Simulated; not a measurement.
Method: DFT PBE, scalar-relativistic, plane waves, PAW. All cells share a 420 eV cutoff and Γ-centred k meshes spaced about 0.3 Å⁻¹ or finer (0.25 for metals, 2π included). No spin polarisation.

These are static total energies at zero pressure.

Compare these two cells of Li2Si2Au3, each relaxed at this level.

A.

```yaml
crystal:
  lattice:
    - [-2.09853, 2.09853, 7.69711]
    - [2.09853, -2.09853, 7.69711]
    - [2.09853, 2.09853, -7.69711]
  atoms:
    - { symbol: Li, position: [0.61336, 0.61336, 0.00000] }
    - { symbol: Li, position: [0.38664, 0.38664, 0.00000] }
    - { symbol: Si, position: [0.15502, 0.15502, 0.00000] }
    - { symbol: Si, position: [0.84498, 0.84498, 0.00000] }
    - { symbol: Au, position: [0.75000, 0.25000, 0.50000] }
    - { symbol: Au, position: [0.25000, 0.75000, 0.50000] }
    - { symbol: Au, position: [0.00000, 0.00000, 0.00000] }
```

B.

```yaml
crystal:
  lattice:
    - [4.30627, 0.00000, 0.00000]
    - [0.00000, 4.30627, 0.00000]
    - [0.00000, 0.00000, 6.20385]
  atoms:
    - { symbol: Li, position: [0.50000, 0.00000, 0.77153] }
    - { symbol: Li, position: [0.00000, 0.50000, 0.22847] }
    - { symbol: Si, position: [0.00000, 0.50000, 0.75547] }
    - { symbol: Si, position: [0.50000, 0.00000, 0.24453] }
    - { symbol: Au, position: [0.50000, 0.50000, 0.50000] }
    - { symbol: Au, position: [0.50000, 0.50000, 0.00000] }
    - { symbol: Au, position: [0.00000, 0.00000, 0.50000] }
```

Question: Which is lower in energy, and by how much?

Answer: B is lower, by 21 meV/atom. A has space group I4/mmm (No. 139), 19.4 Å³/atom and no gap on its mesh; B has space group P-4m2 (No. 115), 16.4 Å³/atom and no gap. Counting Au or Li atoms around Si (for each partner element, those within 1.25 times its shortest distance or 1.15 times the sum of covalent radii, where it is the nearest in units of that sum or under 1.3; a plus sign parts groups by distance over the sum of covalent radii), A has Si 5+4+1 and B has Si 6+6. The denser one is the lower, and pressure would at first widen the difference. Both come from trial cells of a structure search, whose lowest cell (C2/m, 17.7 Å³/atom) lies 66 meV/atom below the lower of the two.

The k mesh leaves some 4 meV/atom of noise in the energy of each metallic cell. Spin–orbit coupling, which can matter for Au, is left out. With atoms moved at random, B came back. A had no clear such test and can be a saddle point. Some structure types and database cells were kept out of the candidates from the start, so a known form may be missing.

Run times: 3 of the runs behind this (PBE cell relaxation; inputs of 7 atoms) took 58 s to 3 min of wall time each, on one thread of Intel Xeon 6975P-C (Granite Rapids). Launch command: `dft run input.yaml --threads 1 --pin off --max-ram 2560MiB --backend cpu --events-out ev --progress --plain --runs-dir out`. The hosts were shared, so the times are rough. The program was a development build.
